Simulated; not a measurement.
The calculation used DFT PBE, scalar-relativistic, plane waves, PAW. All cells share a 420 eV cutoff and Γ-centred k meshes spaced at most about 0.3 Å⁻¹ (about 0.25 or finer for metals, 2π included). No spin polarisation.

Temperature and zero-point effects are left out.

Question: Which of these relaxed structures of Si₂As₃ is the lowest in energy?
A.

```xyz
5
Lattice="-1.8057 5.7151 2.8070 1.8057 -5.7151 2.8070 1.8057 5.7151 -2.8070" Properties=species:S:1:pos:R:3 pbc="T T T"
Si    1.8057    1.9086    2.7561
Si    1.8057   -1.9086    2.7561
As    1.8057    3.9758    1.4960
As    0.0000    1.7393    4.3030
As    1.8057    0.0000    1.3205
```

B.

```xyz
10
Lattice="3.6799 0.0000 0.0000 -1.8400 3.1869 0.0000 0.0000 0.0000 22.7164" Properties=species:S:1:pos:R:3 pbc="T T T"
Si    0.0000    0.0000   16.9530
Si    0.0000    0.0000   14.5890
Si    0.0000    0.0000    5.7634
Si    0.0000    0.0000    8.1274
As    0.0000    2.1246    0.6858
As    1.8400    1.0623   22.0306
As    0.0000    2.1246   18.0593
As    0.0000    2.1246   13.4830
As    1.8400    1.0623    4.6572
As    1.8400    1.0623    9.2334
```

Answer: B. The other, A, lies 114 meV/atom higher. Forms: B P-3m1; A Imm2. Counting As atoms around Si (those within 1.25 times the shortest such distance or 1.15 times the sum of covalent radii, 1.27 where that leaves under three): B has Si 3; A has Si 4. B holds Si–Si pairs (shortest 2.36 Å) and As–As nets (shortest 2.53 Å); in A the shortest Si–Si distance is 3.61 Å and the shortest As–As distance is 3.48 Å. Both come from invented guesses.

Weakly bound directions are ill-defined at this level, which has no dispersion term (P-3m1), and this can change margins and order among such cells. In Imm2 an odd number of electrons in the primitive cell allows no gap without spin; a larger cell or a magnetic state could open one. Cells relaxed within their symmetry can be saddle points. Some candidate types were left out of the draw beforehand, so a known form may be missing.
